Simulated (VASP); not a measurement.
# AlN: training a machine-learned force field on the fly

AlN, F-43m (no. 216), 32 atoms in the cell. PBE, on-the-fly training of a machine-learned force field; PAW potentials Al, N (PBE set).

Ensemble: NpT.

## Input

INCAR.step1:
```
SYSTEM = AlN
GGA = PE
PREC = Normal
ENCUT = 520
EDIFF = 1E-5
NELM = 60
ALGO = Normal
LREAL = Auto
LASPH = .TRUE.
ISMEAR = 0
SIGMA = 0.05
ISYM = 0
LWAVE = .FALSE.
LCHARG = .FALSE.
IBRION = 0
NSW = 4000
POTIM = 1.0
TEBEG = 144
TEEND = 624
MDALGO = 3
ISIF = 3
LANGEVIN_GAMMA = 10 10
LANGEVIN_GAMMA_L = 10
PMASS = 100
RANDOM_SEED = 221565 0 0
ML_LMLFF = .TRUE.
ML_MODE = train
KPAR = 4
NCORE = 2
```

INCAR.step2:
```
SYSTEM = AlN
GGA = PE
PREC = Normal
ENCUT = 520
EDIFF = 1E-5
NELM = 60
ALGO = Normal
LREAL = Auto
LASPH = .TRUE.
ISMEAR = 0
SIGMA = 0.05
ISYM = 0
LWAVE = .FALSE.
LCHARG = .FALSE.
ML_LMLFF = .TRUE.
ML_MODE = refit
KPAR = 4
NCORE = 2
```

KPOINTS:
```
k-points
0
Monkhorst-Pack
  2 2 2
```

POSCAR:
```
AlN
1.0
    0.0000000000      4.3679871192      4.3679871192
    4.3679871192      0.0000000000      4.3679871192
    8.7359742384      8.7359742384      0.0000000000
Al N
16 16
Direct
    0.0000000000      0.0000000000      0.0000000000
    0.0000000000      0.0000000000      0.2500000000
    0.0000000000      0.0000000000      0.5000000000
    0.0000000000      0.0000000000      0.7500000000
    0.0000000000      0.5000000000      0.0000000000
    0.0000000000      0.5000000000      0.2500000000
    0.0000000000      0.5000000000      0.5000000000
    0.0000000000      0.5000000000      0.7500000000
    0.5000000000      0.0000000000      0.0000000000
    0.5000000000      0.0000000000      0.2500000000
    0.5000000000      0.0000000000      0.5000000000
    0.5000000000      0.0000000000      0.7500000000
    0.5000000000      0.5000000000      0.0000000000
    0.5000000000      0.5000000000      0.2500000000
    0.5000000000      0.5000000000      0.5000000000
    0.5000000000      0.5000000000      0.7500000000
    0.1250000000      0.1250000000      0.0625000000
    0.1250000000      0.1250000000      0.3125000000
    0.1250000000      0.1250000000      0.5625000000
    0.1250000000      0.1250000000      0.8125000000
    0.1250000000      0.6250000000      0.0625000000
    0.1250000000      0.6250000000      0.3125000000
    0.1250000000      0.6250000000      0.5625000000
    0.1250000000      0.6250000000      0.8125000000
    0.6250000000      0.1250000000      0.0625000000
    0.6250000000      0.1250000000      0.3125000000
    0.6250000000      0.1250000000      0.5625000000
    0.6250000000      0.1250000000      0.8125000000
    0.6250000000      0.6250000000      0.0625000000
    0.6250000000      0.6250000000      0.3125000000
    0.6250000000      0.6250000000      0.5625000000
    0.6250000000      0.6250000000      0.8125000000
```

Commands (each step's output is kept before the next begins):
```
cat potpaw_PBE.64/Al/POTCAR potpaw_PBE.64/N/POTCAR > POTCAR
cp INCAR.step1 INCAR
mpirun -np 8 vasp_std > vasp.out
cp ML_ABN ../ML_AB1
cp ML_FFN ../ML_FFB
cp ML_ABN ML_AB
cp INCAR.step2 INCAR
mpirun -np 8 vasp_std > vasp.out
cp ML_FFN ../ML_FF
```

## Result

- Force error on the training data (eV/Å): 0.0072
- Energy error on the training data (eV/atom): 0.00006
- Steps with first-principles forces: 62
- Steps in all: 4000

Stages of the training:

| From (K) | To (K) | Steps | With first-principles forces | Force error (eV/Å) |
|---|---|---|---|---|
| 144 | 624 | 4000 | 62 | 0.0104 |

The force field was trained in 4000 steps, 62 of them with a first-principles calculation.

Limits: the cell is only 5.0 Å across, so each atom moves in step with near copies of itself.

VASP 6.6.1 took 3796 s on 8 cores (AMD EPYC 7R43 (Zen 3)), a shared host.
